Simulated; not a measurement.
# ZrGe (rocksalt type): how the settings move a single-point run

Question: which choices in the input matter for ZrGe (rocksalt type)?

Method: reference: DFT, PBE, norm-conserving pseudopotentials, the program's default files, scalar-relativistic.

## Step 1: The system as given

The structure is cubic, space group Fm-3m (No. 225). The conventional cell has a = 4.406 Å, b = 4.406 Å, c = 4.406 Å, α = 90.00°, β = 90.00°, γ = 90.00°. Zr (site symmetry m-3m) is surrounded by 6 Ge at 2.20 Å. Ge (site symmetry m-3m) has 6 Zr at 2.20 Å in its first shell of neighbours.

Structure file:

```xyz
2
Lattice="0.0000 2.2028 2.2028 2.2028 0.0000 2.2028 2.2028 2.2028 0.0000" Properties=species:S:1:pos:R:3 pbc="T T T"
Zr    0.0000    0.0000    0.0000
Ge    2.2028    2.2028    2.2028
```

## Step 2: Reference

Contents of input.yaml:

```yaml
crystal:
  lattice:
    - [0.0, 2.2028308071, 2.2028308071]
    - [2.2028308071, 0.0, 2.2028308071]
    - [2.2028308071, 2.2028308071, 0.0]
  atoms:
    - { symbol: Zr, position: [0.0, 0.0, 0.0] }
    - { symbol: Ge, position: [0.5, 0.5, 0.5] }
kpoints:
  mp_grid: { grid: [12, 12, 12] }
scf:
  occupations: { method: fermi_dirac, width: 0.05 }
hamiltonian:
  xc: pbe
  pseudopotentials: { kind: nc }
output:
  forces: true
  stress: true
  eigenvalues: true
```

Run with:

```sh
dft run input.yaml --threads 1 --pin off --max-ram 2048MiB --backend cpu --events-out ev --progress --plain --runs-dir out
```

The main lines of its log:

```text
[...]
Basis set: ecut = 1061.244064 eV, 1687 PW (Γ), exchange–correlation on 72×72×72 points (8 copies of the dense FFT grid, shifted against one another)
[...]
k-points: 72 of 1728
[...]
SCF iter   1: F=—  HF=-3800.281346 eV  |F-HF|=—  |Δ(HF+E_count)|=         —  Δρ=8.96e-2  dr2=1.21e0  ethr=3.10e-3  ⟨swp⟩=7.2  Hψ=7561  notcnv=0
preconditioner: auto → none  [insulator: Δε(μ)=0.175 eV  Ē_g=23.121 eV  σ=0.050 eV  W_gap=0.65  n_scr=8 (ndim 8)  ℏωp=39.3 eV  f_vac=0.000  D(μ)=0.21/eV (n_scr^D=0)  ε∞_Penn≈3.9]
SCF iter   2: F=—  HF=-3799.733223 eV  |F-HF|=—  |Δ(HF+E_count)|=   5.48e-1  Δρ=2.24e-2  dr2=4.14e-2  ethr=3.10e-3  ⟨swp⟩=3.0  Hψ=2964  notcnv=0  defer=3
[...]
SCF iter   6: F=—  HF=-3799.727248 eV  |F-HF|=—  |Δ(HF+E_count)|=   5.35e-6  Δρ=3.61e-5  dr2=1.28e-7  ethr=3.85e-10  ⟨swp⟩=9.9  Hψ=8199  notcnv=0
SCF iter   7: F=-3799.727248 eV  HF=-3799.727248 eV  |F-HF|=2.46e-9  |Δ(HF+E_count)|=   6.30e-8  Δρ=5.44e-6  dr2=2.90e-9  ethr=3.85e-10  ⟨swp⟩=5.0  Hψ=4912  notcnv=0
[...]
SCF converged after 7 iterations
Free energy (F): -3799.727248 eV
[...]
E sigma→0 (E₀):  -3799.726637 eV
[...]
Fermi energy:    27.425410 eV
[...]
  P = ⅓ Tr σ = 265.7123 GPa (2657.123 kbar)
[...]
```

It took 5 s on 1 thread of Arm Neoverse V2, shared host; peak memory 0.3 GiB.

## Step 3: Changed: xc rpbe

Changes to input.yaml since step 2:

```diff
@@ -13,3 +13,3 @@
 hamiltonian:
-  xc: pbe
+  xc: rpbe
   pseudopotentials: { kind: nc }
```

Run with:

```sh
dft run input.yaml --threads 1 --pin off --max-ram 2048MiB --backend cpu --events-out ev --progress --plain --runs-dir out
```

The program printed, shortened:

```text
[...]
Pseudopotentials: kind: nc
Pseudopotential: Zr, nc, valence charge 12, recommended cutoff 897.975746 eV (normal), Zr.nc.paw
Pseudopotential: Ge, nc, valence charge 14, recommended cutoff 1061.244064 eV (normal), Ge.nc.paw
Functional definition: RPBE
[...]
Crystal: 2 atoms, lattice volume = 21.378 Å³
Basis set: ecut = 1061.244064 eV, 1687 PW (Γ), exchange–correlation on 72×72×72 points (8 copies of the dense FFT grid, shifted against one another)
Bands: 17, of which v1, the nominal top of the filled ones, is band 13 counted from 1 (12 counted from 0)
Symmetry: 48 space group operations
Space group: Fm-3m (ITA 225), of the structure as read, at distance tolerance 2.8e-5 Å
k-points: 72 of 1728
[...]
SCF iter   1: F=—  HF=-3801.870815 eV  |F-HF|=—  |Δ(HF+E_count)|=         —  Δρ=8.53e-2  dr2=1.20e0  ethr=3.10e-3  ⟨swp⟩=7.2  Hψ=7586  notcnv=0
[...]
SCF iter   7: F=-3801.333219 eV  HF=-3801.333219 eV  |F-HF|=3.83e-9  |Δ(HF+E_count)|=   6.10e-8  Δρ=6.34e-6  dr2=4.40e-9  ethr=3.85e-10  ⟨swp⟩=5.0  Hψ=4807  notcnv=0
[...]
SCF converged after 7 iterations
Free energy (F): -3801.333219 eV
[...]
E sigma→0 (E₀):  -3801.332591 eV
Entropy (-TS):   -0.001255 eV (-0.627 meV/atom)
Fermi energy:    27.519694 eV
[...]
--- Forces (eV/Å), atoms counted from 1 ---
  atom   1  Zr    -0.00000000     0.00000000    -0.00000000
  atom   2  Ge     0.00000000     0.00000000    -0.00000000
[...]
--- Stress (GPa, compression-positive) ---
      271.534474       0.000000       0.000000
        0.000000     271.534474       0.000000
        0.000000      -0.000000     271.534474
  P = ⅓ Tr σ = 271.5345 GPa (2715.345 kbar)
--- Band table (eV; the first three rows and the last of 72) ---
  k-point 0: bands = ["-20.2841", "1.8351", "1.8351", "1.9392", "1.9392", "1.9392", "2.0283", "2.0283", "2.0283", "14.8590", "26.7776", "26.7776", "26.7776", "29.2171", "29.2171", "32.3472", "32.3472"]
[...]
```

Run time: 5.1 s. Hardware: 1 thread of Arm Neoverse V2, shared host; peak memory 0.3 GiB.

After a change of functional the difference of the totals has no physical meaning; the pressure goes from 265.7 to 271.5 GPa. At this fixed cell a higher pressure means that this functional prefers a larger volume than the reference.

## Step 4: Comparison

| run | ending | energy change | pressure (GPa) | gap (eV) | force (eV/Å) | cycles | time |
| --- | --- | --- | --- | --- | --- | --- | --- |
| reference | converged | - | 265.7 | 0.00 | 0.00 | 7 | 5 s |
| 1: xc rpbe | converged | not comparable | 271.5 | 0.00 | 0.00 | 7 | 5.1 s |

Residual by cycle in the longest SCF loop of each run; runs are numbered as in the table. The quantity is the density residual dr2, in eV.

| cycle | reference | run 1 |
| --- | --- | --- |
| 1 | 1.21 | 1.2 |
| 2 | 0.0414 | 0.0387 |
| 3 | 0.00575 | 0.00591 |
| 4 | 2.1e-4 | 2.0e-4 |
| 5 | 2.3e-6 | 2.5e-6 |
| 6 | 1.3e-7 | 1.3e-7 |
| 7 | 2.9e-9 | 4.4e-9 |

After a change of functional the difference of the totals has no physical meaning; the pressure goes from 265.7 to 271.5 GPa. At this fixed cell a higher pressure means that this functional prefers a larger volume than the reference. The structure is not at rest: the sound run finds 266 GPa, so these are no properties of the relaxed crystal. 
